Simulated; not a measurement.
Computed with DFT PBE, scalar-relativistic, plane waves, PAW. All cells share a 420 eV cutoff and Γ-centred k meshes spaced about 0.3 Å⁻¹ or finer (0.25 for metals, 2π included). Collinear spin in cells that started with moments and kept them past the coarse steps, no spin elsewhere.

All energies are static (0 K, no zero-point motion). All come from trial cells, and lower structures may exist.

**Question.** Order these relaxed structures of OsBr₄ by energy, lowest first, with the energy over the lowest of them.
A.

```
Os Br
1.0
     4.45676   -5.17196    0.00000
     4.45676    5.17196    0.00000
     0.00000    0.00000    3.82308
Os Br
1 4
Direct
  0.50000 0.50000 0.50000
  0.77296 0.77296 0.50000
  0.22704 0.22704 0.50000
  0.66168 0.33832 0.00000
  0.33832 0.66168 0.00000
```

B.

```
Os Br
1.0
    -4.07125    4.07125    4.07125
     4.07125   -4.07125    4.07125
     4.07125    4.07125   -4.07125
Os Br
1 4
Direct
  0.00000 0.00000 0.00000
  0.66743 0.66743 0.66743
  0.00000 0.00000 0.33257
  0.00000 0.33257 0.00000
  0.33257 0.00000 0.00000
```

**Answer.** A (0 meV/atom), B (214 meV/atom). Forms: A Cmmm, moments up to 1.1 μB; B I-43m, no spin. Counting Br atoms around Os (those within 1.25 times the shortest such distance or 1.15 times the sum of covalent radii): A has Os 6; B has Os 4.

No dispersion correction is applied, so the spacing and binding between layers, chains or molecules are poorly described (Cmmm, I-43m), and this can change margins and order among such cells. These runs have no spin–orbit coupling, which can matter for Os. The magnetic state reached may not be the lowest. Cells relaxed within their symmetry can be saddle points. Some structure types and database cells were kept out of the candidates from the start, so a known form may be missing.

Run times: 4 of the runs behind this (PBE cell relaxation; inputs of 5 atoms) took 19 s to 15 min of wall time each, on one thread of Arm Neoverse V2. Launch command: `dft run input.yaml --threads 1 --pin off --max-ram 2560MiB --backend cpu --events-out ev --progress --plain --runs-dir out`. The hosts were shared with other jobs. The program was a development build.
